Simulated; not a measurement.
BaO (rocksalt), relaxed with r2SCAN: it is cubic, Fm-3m (No. 225); conventional cell a = 5.544 Å, 21.30 Å³ an atom. Around Ba lie 6 O at 2.77 Å; around O lie 6 Ba at 2.77 Å. It was then strained (isotropic on every length). Unstrained, HSE06 gives 3.322 eV (X, 6×6×6 mesh), and the band edges keep their places in every row. Stress is positive in compression. The values are computed, spin-unpolarised, and not measurements.

```csv
strain (%),ln(V/V₀),"ΔE_g, HSE06 (eV)","Δpressure, r2SCAN (GPa)"
-4.0,-0.1225,-0.504,+12.27
-2.04,-0.0618,-0.229,+5.40
-1.0,-0.0302,-0.106,+2.45
-0.31,-0.0093,-0.031,+0.72
+1.0,+0.0299,+0.093,-2.12
+4.0,+0.1177,+0.305,-6.82
```

**Question.** Fit ΔE_g = a x + b x² to these rows by least squares, with x = ln(V/V₀).

**Answer.** The normal equations take Σx² = 3.457e-02, Σx³ = -4.454e-04, Σx⁴ = 4.333e-04, ΣxΔE = 1.181e-01 and Σx²ΔE = -4.229e-03, and give a = +3.33 eV, b = -6.3 eV; the largest residual is 0.001 eV. a is the volume deformation potential of this gap.

**Question.** Fit the change of pressure in the same way.

**Answer.** Δpressure = -78.3 x + (175) x² GPa. So B₀ = 78.3 GPa and B′ ≈ 2 × 175/78.3 = 4.5; two terms over so wide a range bias B₀ by a few per cent and B′ by more; the gap's pressure coefficient at zero is −a/B₀ = -43 meV/GPa, with HSE06's a and r2SCAN's B₀.

**Question.** Predict the withheld row at -1.5 % (x = -0.0453).

**Answer.** ΔE_g ≈ +3.33 × (-0.0453) + (-6.3) × (-0.0453)² = -0.164 eV, and Δpressure ≈ +3.91 GPa. The runs give -0.163 eV and +3.81 GPa, off by +0.001 eV and -0.10 GPa.

The runs are scalar-relativistic, without spin-orbit coupling.

The meshes of the hybrids are coarse, so their gaps aren't converged to the digits shown.

Wall time of the runs with 2 atoms in the input: r2SCAN single point (8 runs), 1.2 to 7.8 s each on 2 to 4 threads; HSE06 single point (8 runs), 18 s to 3.5 min each on 2 to 4 threads, plus one NVIDIA H100 GPU for 3 of the runs. They ran on 2 to 4 threads of various AMD EPYC, Arm Neoverse and Intel Xeon processors (where recorded), plus one NVIDIA H100 GPU for 3 of the runs. This isn't a like-for-like benchmark. Some hosts were shared with other jobs. The program was a development build.
